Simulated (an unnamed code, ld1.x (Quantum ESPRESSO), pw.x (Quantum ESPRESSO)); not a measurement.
## Equation-of-state test of one PAW potential (gallium)

```json
{"Element": "gallium", "Generator": "ld1.x (Quantum ESPRESSO) 7.5", "Type": "PAW", "Functional": "PBE", "Relativity": "scalar-relativistic", "Frozen core": "[Ar] 3d10", "Valence charge": "3", "Reference configuration": "4s2 4p1", "Partial waves": "4s (bound): rcut 1.60, rcutus 1.90 bohr; 4s channel at 1.5 Ry: rcut 1.60, rcutus 1.90 bohr; 4p (bound): rcut 3.00, rcutus 3.20 bohr; 4p channel at 2.35 Ry: rcut 3.00, rcutus 3.20 bohr", "Local potential": "all-electron potential smoothed inside 1.60 bohr (lloc = -1)", "Core correction": "none", "Augmentation charge": "PSQ, radius 1.45 bohr"}
```

Crystal test: bcc Ga in pw.x 7.5, no spin, 14³ k-points, Fermi–Dirac smearing 0.01 Ry, cutoffs 40/320 Ry. The reference is all-electron LAPW (unnamed code) with the same functional, mesh and smearing; V0 and B0 come from Birch–Murnaghan fits to the pressures at five volumes. Errors are pseudo minus all-electron; Δ is the rms difference of the E(V) curves that follow from these fits, minima aligned, over ±6 % about the mean V0. Mesh and smearing are coarse, so the numbers serve the comparison and aren't converged zero-temperature values; the lattice is a test structure that the element need not adopt.

All-electron: a0 = 3.373 Å (V0 = 19.18 Å³/atom), B0 = 46.6 GPa.

Q: How far does the potential miss the all-electron equation of state?

A: mean pressure error (GPa): -14.00. The pressure does not cross zero within the volumes sampled, so no fit is given. The largest radius (3.20 bohr) exceeds half the bond length (2.77 bohr), so the spheres overlap, which is one possible source of error among others. This is a poor potential for the solid. The pseudo pressure rises with volume over part of the range, a mechanical instability. Atomic configuration tests: 1 of 7 tests not solved or not reliable.

| V (Å³/atom) | P all-electron (GPa) | P pseudo (GPa) |
| --- | --- | --- |
| 18.452 | 2.00 | -14.53 |
| 18.937 | 0.61 | -14.52 |
| 19.423 | -0.57 | -14.33 |
| 19.909 | -1.57 | -14.33 |
| 20.394 | -2.44 | -14.25 |

Q: At the middle volume, how do free energy and pressure move when the wave cutoff is lowered (ecutrho held at 320 Ry)?

A:

| cutoff (Ry) | shift of F (meV/atom) | shift of P (GPa) |
| --- | --- | --- |
| 18 | +8.5 | -0.04 |
| 24 | +2.1 | -0.01 |
| 32 | +0.7 | +0.00 |

The run at the middle volume (104 k-points, 7 iterations) took about 6.8 s on one core of a shared host (Neoverse-V1, 32 threads, 247 GiB, load 11).
